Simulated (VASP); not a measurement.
# ZnSnN2 (Pmc2_1) in VASP: density of states with PBE

Aim: the density of states of ZnSnN2 with PBE.

Everything below comes from runs of VASP 6.6.1. Logs are shortened: lines on timing, memory, paths and dates and some standing lists are left out, and cuts for length are marked.

## 1. The crystal as given

The structure is orthorhombic, space group Pmc2_1 (No. 26). Conventional cell: a = 3.409 Å, b = 5.892 Å, c = 5.541 Å, α = 90.00°, β = 90.00°, γ = 90.00°. Zn (site symmetry m) is surrounded by 4 N at 2.06 to 2.08 Å. Sn (site symmetry m) is surrounded by 4 N at 2.09 to 2.10 Å. Around N (site symmetry m) lie 2 Zn at 2.06 to 2.08 Å and 2 Sn at 2.09 Å. Around N (site symmetry m) lie 2 Zn at 2.07 Å and 2 Sn at 2.10 Å.

The cell was built by a generator and needn't be a form met in nature.

## 2. Density of states, PBE

Contents of POSCAR:

```
ZnSnN2
1.0
    3.4090800000      0.0000000000      0.0000000000
    0.0000000000      5.8915800000      0.0000000000
    0.0000000000      0.0000000000      5.5414200000
Zn Sn N
2 2 4
Direct
    0.0000000000      0.1679380000      0.4986160000
    0.0000000000      0.8320620000      0.9986160000
    0.5000000000      0.3286100000      0.9999220000
    0.5000000000      0.6713900000      0.4999220000
    0.0000000000      0.1611040000      0.8732090000
    0.5000000000      0.3337580000      0.3784300000
    0.5000000000      0.6662420000      0.8784300000
    0.0000000000      0.8388960000      0.3732090000
```

Contents of INCAR.step1:

```
SYSTEM = ZnSnN2
  ALGO = Fast
  EDIFF = 1E-6
  ENCUT = 520
  GGA = PE
  ISIF = 2
  ISMEAR = 0
  KPAR = 4
  LASPH = .TRUE.
  LCHARG = .TRUE.
  LREAL = .FALSE.
  LWAVE = .FALSE.
  NBANDS = 46
  NELM = 100
  PREC = Accurate
  SIGMA = 0.1
```

Contents of KPOINTS.step1:

```
k-points
0
G
  8 6 6
  0 0 0
```

Contents of INCAR.step2:

```
SYSTEM = ZnSnN2
  ALGO = Fast
  EDIFF = 1E-6
  ENCUT = 520
  GGA = PE
  ICHARG = 11
  ISIF = 2
  ISMEAR = -5
  KPAR = 4
  LASPH = .TRUE.
  LCHARG = .FALSE.
  LORBIT = 10
  LREAL = .FALSE.
  LWAVE = .FALSE.
  NBANDS = 46
  NEDOS = 2001
  NELM = 100
  PREC = Accurate
  SIGMA = 0.1
```

Contents of KPOINTS.step2:

```
k-points
0
G
  12 9 9
  0 0 0
```

Potentials or basis: VASP PAW PBE potentials, release 64 (Zn, Sn_d, N).

Command:

```console
$ cat potpaw_PBE.64/Zn/POTCAR potpaw_PBE.64/Sn_d/POTCAR potpaw_PBE.64/N/POTCAR > POTCAR
$ cp INCAR.step1 INCAR
$ cp KPOINTS.step1 KPOINTS
$ mpirun -np 4 vasp_std > vasp.out
$ cp INCAR.step2 INCAR
$ cp KPOINTS.step2 KPOINTS
$ mpirun -np 4 vasp_std > vasp.out
```

OUTCAR:

```text
SYSTEM = ZnSnN2
   EDIFF = 1E-6
   ENCUT = 520
   GGA = PE
   ICHARG = 11
   ISIF = 2
   ISMEAR = -5
   LASPH = .TRUE.
   LORBIT = 10
   LREAL = .FALSE.
   NELM = 100
   PREC = Accurate

 ion  position               nearest neighbor table
   1  0.000  0.168  0.499-   8 2.06   6 2.07   6 2.07   5 2.08   3 3.38   3 3.38   4 3.39   4 3.39
                             3 3.39   3 3.39
   2  0.000  0.832  0.999-   5 2.06   7 2.07   7 2.07   8 2.08   4 3.38   4 3.38   3 3.39   3 3.39
                             4 3.39   4 3.39
   3  0.500  0.329  1.000-   5 2.09   5 2.09   6 2.10   7 2.10   1 3.38   1 3.38   2 3.39   2 3.39
                             1 3.39   1 3.39   4 3.43   4 3.43
   4  0.500  0.671  0.500-   8 2.09   8 2.09   7 2.10   6 2.10   2 3.38   2 3.38   1 3.39   1 3.39
                             2 3.39   2 3.39   3 3.43   3 3.43
   5  0.000  0.161  0.873-   2 2.06   1 2.08   3 2.09   3 2.09
   6  0.500  0.334  0.378-   1 2.07   1 2.07   3 2.10   4 2.10
   7  0.500  0.666  0.878-   2 2.07   2 2.07   4 2.10   3 2.10
   8  0.000  0.839  0.373-   1 2.06   2 2.08   4 2.09   4 2.09

  LATTYP: Found a simple orthorhombic cell.
 ALAT       =     3.4090800000
 B/A-ratio  =     1.6254884016
 C/A-ratio  =     1.7282023302

  Lattice vectors:

 A1 = (  -3.4090800000,   0.0000000000,   0.0000000000)
 A2 = (   0.0000000000,   0.0000000000,   5.5414200000)
 A3 = (   0.0000000000,   5.8915800000,   0.0000000000)

Analysis of symmetry for initial positions (statically):
=====================================================================
 Subroutine PRICEL returns:
 Original cell was already a primitive cell.

 Routine SETGRP: Setting up the symmetry group for a
 simple orthorhombic supercell.

 Subroutine GETGRP returns: Found  4 space group operations
 (whereof  2 operations were pure point group operations)
 out of a pool of  8 trial point group operations.

The static configuration has the point symmetry C_1h.
 The point group associated with its full space group is C_2v.

Analysis of symmetry for dynamics (positions and initial velocities):
=====================================================================
 Subroutine PRICEL returns:
 Original cell was already a primitive cell.

 Routine SETGRP: Setting up the symmetry group for a
 simple orthorhombic supercell.

 Subroutine GETGRP returns: Found  4 space group operations
 (whereof  2 operations were pure point group operations)
 out of a pool of  8 trial point group operations.

The dynamic configuration has the point symmetry C_1h.
 The point group associated with its full space group is C_2v.

 Subroutine INISYM returns: Found  4 space group operations
 (whereof  2 operations are pure point group operations),
 and found     1 'primitive' translations

----------------------------------------------------------------------------------------

                                     Primitive cell

  volume of cell :     111.2987

  direct lattice vectors                    reciprocal lattice vectors
     3.409080000  0.000000000  0.000000000     0.293334272  0.000000000  0.000000000
     0.000000000  5.891580000  0.000000000     0.000000000  0.169733756  0.000000000
     0.000000000  0.000000000  5.541420000     0.000000000  0.000000000  0.180459160

  length of vectors
     3.409080000  5.891580000  5.541420000     0.293334272  0.169733756  0.180459160

  position of ions in fractional coordinates (direct lattice)
     0.000000000  0.167938000  0.498616000
     0.000000000  0.832062000  0.998616000
     0.500000000  0.328610000  0.999922000
     0.500000000  0.671390000  0.499922000
     0.000000000  0.161104000  0.873209000
     0.500000000  0.333758000  0.378430000
     0.500000000  0.666242000  0.878430000
     0.000000000  0.838896000  0.373209000

  ion indices of the primitive-cell ions
   primitive index   ion index
                 1           1
                 2           2
                 3           3
                 4           4
                 5           5
                 6           6
                 7           7
                 8           8

----------------------------------------------------------------------------------------

 KPOINTS: k-points

Automatic generation of k-mesh.
 Grid dimensions read from file:
 generate k-points for:   12    9    9

 Generating k-lattice:

  Cartesian coordinates                     Fractional coordinates (reciprocal lattice)
     0.024444523  0.000000000  0.000000000     0.083333333  0.000000000  0.000000000
     0.000000000  0.018859306  0.000000000     0.000000000  0.111111111  0.000000000
     0.000000000  0.000000000  0.020051018     0.000000000  0.000000000  0.111111111

  Length of vectors
     0.024444523  0.018859306  0.020051018

  Shift w.r.t. Gamma in fractional coordinates (k-lattice)
     0.000000000  0.000000000  0.000000000

 TETIRR: Found   2898 inequivalent tetrahedra from     5832

 Subroutine IBZKPT returns following result:
 ===========================================

 Found    175 irreducible k-points:

 Following reciprocal coordinates:
            Coordinates               Weight
  0.000000  0.000000  0.000000      1.000000
  0.083333  0.000000  0.000000      2.000000
  0.166667  0.000000  0.000000      2.000000
  0.250000  0.000000  0.000000      2.000000
  0.333333  0.000000  0.000000      2.000000
  0.416667  0.000000  0.000000      2.000000
[... 16 lines left out ...]
  0.083333  0.333333  0.000000      4.000000
  0.166667  0.333333  0.000000      4.000000
 [... further k-points ...]
   k-points           NKPTS =    175   k-points in BZ     NKDIM =    175   number of bands    NBANDS=     46
   number of dos      NEDOS =   2001   number of ions     NIONS =      8
   total plane-waves  NPLWV =  56448
   dimension x,y,z NGX =    28 NGY =   48 NGZ =   42
   dimension x,y,z NGXF=    56 NGYF=   96 NGZF=   84
   ions per type =               2   2   4
   NGX,Y,Z   is equivalent  to a cutoff of  13.65, 13.54, 12.60 a.u.
   NGXF,Y,Z  is equivalent  to a cutoff of  27.31, 27.09, 25.20 a.u.
 SYSTEM =  ZnSnN2
   PREC   = accura    normal or accurate (medium, high low for compatibility)
   ISTART =      0    job   : 0-new  1-cont  2-samecut
   ICHARG =     11    charge: 1-file 2-atom 10-const
   ISPIN  =      1    spin polarized calculation?
   LNONCOLLINEAR =      F non collinear calculations
   LSORBIT =      F    spin-orbit coupling
   LASPH  =      T    aspherical Exc in radial PAW
   ENCUT  =  520.0 eV  38.22 Ry    6.18 a.u.   6.34 10.95 10.30*2*pi/ulx,y,z
   NELM   =    100;   NELMIN=  2; NELMDL=  0     # of ELM steps
   EDIFF  = 0.1E-05   stopping-criterion for ELM
   LREAL  =      F    real-space projection
   EDIFFG = 0.1E-04   stopping-criterion for IOM
   NSW    =      0    number of steps for IOM
   IBRION =     -1    ionic relax: 0-MD 1-quasi-New 2-CG
   NFREE  =      0    steps in history (QN), initial steepest desc. (CG)
   ISIF   =      2    stress and relaxation
   ISYM   =      2    0-nonsym 1-usesym 2-fastsym
   POTIM  = 0.5000    time-step for ionic-motion
   TEBEG  =    0.0;   TEEND  =   0.0 temperature during run
   PSTRESS=    0.0 pullay stress
   NELECT =      72.0000    total number of electrons
   NUPDOWN=      -1.0000    fix difference up-down
   EMIN   =  10.00;   EMAX   =-10.00  energy-range for DOS
   EFERMI =   0.00;   METHOD = LEGACY
   ISMEAR =    -5;   SIGMA  =   0.10  broadening in eV -4-tet -1-fermi 0-gaus
   EFERMI_NEDOS =   21; number of points for ismear=-14 and -15
   IALGO  =     68    algorithm
   IMIX   =      4    mixing-type and parameters
     AMIX     =   0.40;   BMIX     =  1.00
     AMIX_MAG =   1.60;   BMIX_MAG =  1.00
  volume/ion in A,a.u.               =      13.91        93.89
  Fermi-wavevector in a.u.,A,eV,Ry     =   1.415867  2.675600 27.275301  2.004678
  Thomas-Fermi vector in A             =   2.537260
   LORBIT       =     10    0 simple, 1 ext, 2 COOP (PROOUT), +10 PAW based schemes
   GGA     = PE    functional components
   LHFCALC =     F    Hartree Fock is set to
   AEXX    =    0.0000 exact exchange contribution
   IVDW    =     0    specifies the selected vdW correction
   LEPSILON=     F    determine dielectric tensor
   LRPA    =     F    only Hartree local field effects (RPA)
 non-spin polarized calculation
 RMM-DIIS sequential band-by-band and
 Fermi weights with tetrahedron method with Bloechl corrections
  energy-cutoff  :      520.00
  volume of cell :      111.30
 maximum number of plane-waves:      3020
 NGX is ok and might be reduce to    28

 number of electron      72.0000002 magnetization

 Free energy of the ion-electron system (eV)
  ---------------------------------------------------
  ext. energy  EPLUGINS =         0.00000000
  ---------------------------------------------------
  free energy    TOTEN  =       -42.86799610 eV

  energy without entropy =      -42.86799610  energy(sigma->0) =      -42.86799610

 E-fermi :   5.1008     XC(G=0): -10.9072

 val. band max:        5.0875608066   @ k =   0.0000   0.0000   0.0000
 cond. band min:       5.1306749873   @ k =   0.0000   0.0000   0.0000
 fundamental gap:      0.0431141806
 Fermi energy:         5.1008437345

 k-point     1 :       0.0000    0.0000    0.0000
  band No.  band energies     occupation
      1     -15.9779      2.00000
      2     -15.9417      2.00000
      3     -15.8889      2.00000
      4     -15.7501      2.00000
      5     -15.7490      2.00000
      6     -15.7459      2.00000
[... 38 lines left out ...]
     45      13.7361      0.00000
     46      13.7998      0.00000
[... 1086 lines left out ...]
      6     -15.7467      2.00000
[... 38 lines left out ...]
     45      13.1293      0.00000
     46      13.3072      0.00000

 [... further k-points ...]

------------------------ aborting loop because EDIFF is reached ----------------------------------------

  FORCE on cell =-STRESS in cart. coord.  units (eV):
  Direction    XX          YY          ZZ          XY          YZ          ZX
  --------------------------------------------------------------------------------------
  -------------------------------------------------------------------------------------
  Total        0.0708216      0.0736736      0.0704670      0.0000000      0.0000000      0.0000000
  in kB        1.0194971      1.0605538      1.0143939      0.0000000      0.0000000      0.0000000
  external PRESSURE =       1.0314816 kB  Pullay stress =       0.0000000 kB

 VOLUME and BASIS-vectors are now :
 -----------------------------------------------------------------------------
  energy-cutoff  :      520.00
  volume of cell :      111.30
      direct lattice vectors                 reciprocal lattice vectors
     3.409080000  0.000000000  0.000000000     0.293334272  0.000000000  0.000000000
     0.000000000  5.891580000  0.000000000     0.000000000  0.169733756  0.000000000
     0.000000000  0.000000000  5.541420000     0.000000000  0.000000000  0.180459160

 POSITION                                       TOTAL-FORCE (eV/Angst)
 -----------------------------------------------------------------------------------
      0.00000      0.98942      2.76304         0.000000     -0.001572     -0.001606
      0.00000      4.90216      5.53375         0.000000      0.001572     -0.001606
      1.70454      1.93603      5.54099         0.000000     -0.000019      0.000353
      1.70454      3.95555      2.77028         0.000000      0.000019      0.000353
      0.00000      0.94916      4.83882         0.000000      0.002119      0.003415
      1.70454      1.96636      2.09704         0.000000      0.005826     -0.002162
      1.70454      3.92522      4.86775         0.000000     -0.005826     -0.002162
      0.00000      4.94242      2.06811         0.000000     -0.002119      0.003415
 -----------------------------------------------------------------------------------
    total drift:                                0.000000      0.000000      0.000789

  FREE ENERGIE OF THE ION-ELECTRON SYSTEM (eV)
  ---------------------------------------------------
  free  energy   TOTEN  =       -42.8679961025 eV

  energy  without entropy=      -42.8679961025  energy(sigma->0) =      -42.86799610

 total charge

# of ion       s       p       d       tot
------------------------------------------
    1        0.495   0.499   9.839  10.833
    2        0.495   0.499   9.839  10.833
    3        1.030   1.194  10.216  12.439
    4        1.030   1.194  10.216  12.439
    5        1.246   2.417   0.000   3.662
    6        1.246   2.414   0.000   3.660
    7        1.246   2.414   0.000   3.660
    8        1.246   2.417   0.000   3.662
--------------------------------------------------
tot          8.033  13.046  40.111  61.189
```

Wall time 4.8 min (4 MPI ranks of Intel Xeon Platinum 8488C (Sapphire Rapids), shared host); peak memory 0.74 GiB.

Results:

```
Valence electrons inside the program's atomic spheres : Zn 10.83; Sn 12.44; N 3.66
```

States per cell in windows of 1 eV (zero at the valence-band top; states under -8 eV left out):
| from (eV) | total | Zn1_d | Zn2_d | N6_p | N7_p | N5_p | N8_p |
| --- | --- | --- | --- | --- | --- | --- | --- |
| -8.0 | 0.86 | 0.04 | 0.04 | 0.03 | 0.03 | 0.05 | 0.05 |
| -7.0 | 3.10 | 0.38 | 0.38 | 0.15 | 0.15 | 0.12 | 0.12 |
| -6.0 | 17.59 | 7.05 | 7.05 | 0.29 | 0.29 | 0.30 | 0.30 |
| -5.0 | 5.61 | 1.56 | 1.56 | 0.18 | 0.18 | 0.19 | 0.19 |
| -4.0 | 3.88 | 0.35 | 0.35 | 0.28 | 0.28 | 0.28 | 0.28 |
| -3.0 | 4.96 | 0.27 | 0.27 | 0.44 | 0.44 | 0.49 | 0.49 |
| -2.0 | 5.31 | 0.29 | 0.29 | 0.57 | 0.57 | 0.57 | 0.57 |
| -1.0 | 3.57 | 0.21 | 0.21 | 0.47 | 0.47 | 0.41 | 0.41 |
| 0.0 | 0.03 | 0.00 | 0.00 | 0.00 | 0.00 | 0.00 | 0.00 |
| 1.0 | 0.22 | 0.00 | 0.00 | 0.02 | 0.02 | 0.02 | 0.02 |
| 2.0 | 1.40 | 0.01 | 0.01 | 0.09 | 0.09 | 0.10 | 0.10 |
| 3.0 | 2.02 | 0.01 | 0.01 | 0.11 | 0.11 | 0.12 | 0.12 |
| 4.0 | 3.32 | 0.03 | 0.03 | 0.13 | 0.13 | 0.15 | 0.15 |
| 5.0 | 2.86 | 0.03 | 0.03 | 0.15 | 0.15 | 0.16 | 0.16 |
| 6.0 | 3.10 | 0.04 | 0.04 | 0.18 | 0.18 | 0.18 | 0.18 |
| 7.0 | 4.67 | 0.04 | 0.04 | 0.31 | 0.31 | 0.24 | 0.24 |
